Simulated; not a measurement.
# Charge transition levels of Sc started on a Si site in α-quartz SiO2

Supercell of 72 atoms (a = 9.902 Å, b = 9.902 Å, c = 10.886 Å, α = 90.00°, β = 90.00°, γ = 120.00°), the single k point (¼, ¼, ¼) without its symmetry partners, the program with PAW and plane waves, without spin–orbit coupling. Each charge state was relaxed with PBEsol; other functionals are single points on PBEsol atoms; where several starts ran, each row takes the lowest. The valence top and gap of the host come from its small cell on a dense mesh, with the band extrema sought between the mesh points, lined up by the mean potential. Energies hold the monopole and alignment terms (assumed dielectric constant 4.5) and put the Fermi level at the host's valence top.

PBEsol (host gap 5.72 eV):

| charge | energy less that of q = 0 (eV) | moment (μB) | nearest atoms to the placed atom or the middle of the vacant sites (Å) |
| --- | --- | --- | --- |
| 0* | 0.000 | 1.0 | O 1.93, O 1.93, O 1.95, O 1.95 |
| −1 | 0.813 | 0 (no spin) | O 1.93, O 1.93, O 1.94, O 1.94 |

**Question.** Where do the PBEsol transition levels lie? A level (q/q′) is [E(q′) − E(q)]/(q − q′).

**Answer.** Among the charges computed, from the valence top: (0/−1) at 0.81 eV (with a starred state).

**Question.** With a host gap of 7.67 eV, estimate where HSE06 puts the levels of the charges 0, −1.

**Answer.** Among the charges computed, from the valence top: (0/−1) at 1.26 eV.

HSE06 (host gap 7.67 eV):

```
charge  energy less that of q = 0 (eV)  moment (μB)  nearest atoms to the placed atom or the middle of the vacant sites (Å)
     0                           0.000          1.0                                          O 1.93, O 1.93, O 1.95, O 1.95
    −1                           1.258  0 (no spin)                                          O 1.93, O 1.93, O 1.94, O 1.94
```

**Question.** By HSE06 the formation energies against the elements at the valence top are 3.03 eV (q = 0), 4.29 eV (q = −1). Which of these states is stable with the Fermi level 5.75 eV above the valence top?

**Answer.** E(q) + q·E_F gives 3.03 eV (q = 0), -1.46 eV (q = −1), so q = −1 (charges beyond the list could lie lower).

* the charge sits partly or wholly in a band of the host, so this cell can't place a level with this state, and a match or miss with it says little.

Semilocal functionals tend to spread a hole or an electron that a hybrid traps, and a hybrid on PBEsol atoms lacks the distortion that traps it.

By PBEsol the host's top filled band at this k point lies 0.05 eV below the valence top and its lowest empty band 0.81 eV above the conduction edge. A charge in those bands shifts the levels by as much, and the point-charge term doesn't apply to it.

Scandium on the silicon site acts as an acceptor: HSE06 puts (0/−1) at 1.26 eV, low in the gap but well clear of the valence top. Sc has one valence electron fewer than Si, so the negative state is naturally read as Sc(III) with an empty 3d shell and filled oxygen 2p states. Removing an electron then leaves a hole on oxygen rather than making Sc(IV), which would require breaking into the argon-like core. The moment of 1.0 μB in the neutral state fits one such hole.

The Sc–O distances barely differ between the two charges, with no single bond strongly lengthened. The related aluminium centre in quartz instead traps its hole on one oxygen, with a marked stretch of that Al–O bond. If Sc behaves likewise, relaxation with the hybrid would lower the neutral state and move the acceptor level further from the valence top. The negative formation energy at a high Fermi level doesn't establish ready incorporation, since competing scandium oxides or silicates would hold the Sc chemical potential below that of the metal.

Timing: 14 of the runs behind this (inputs of 2 to 72 atoms) took 1.6 s to 23 min of wall time each (median 30 s), on 2 to 8 threads of Arm Neoverse V2 (where recorded), plus one NVIDIA GB300 GPU for 5 of the runs. For example: PBEsol single point (5 runs, 2 to 72 atoms), 1.6 to 27 s each on 7 to 8 threads, plus one NVIDIA GB300 GPU for 3 of the runs; HSE06 single point (7 runs, 2 to 72 atoms), 3.9 s to 23 min each on 2 to 8 threads, plus one NVIDIA GB300 GPU for 2 of the runs; PBEsol relaxation (72 atoms), 6.9 min on 7 threads. Each time covers all that its run computed. Some machines were shared, and the program was a development build.
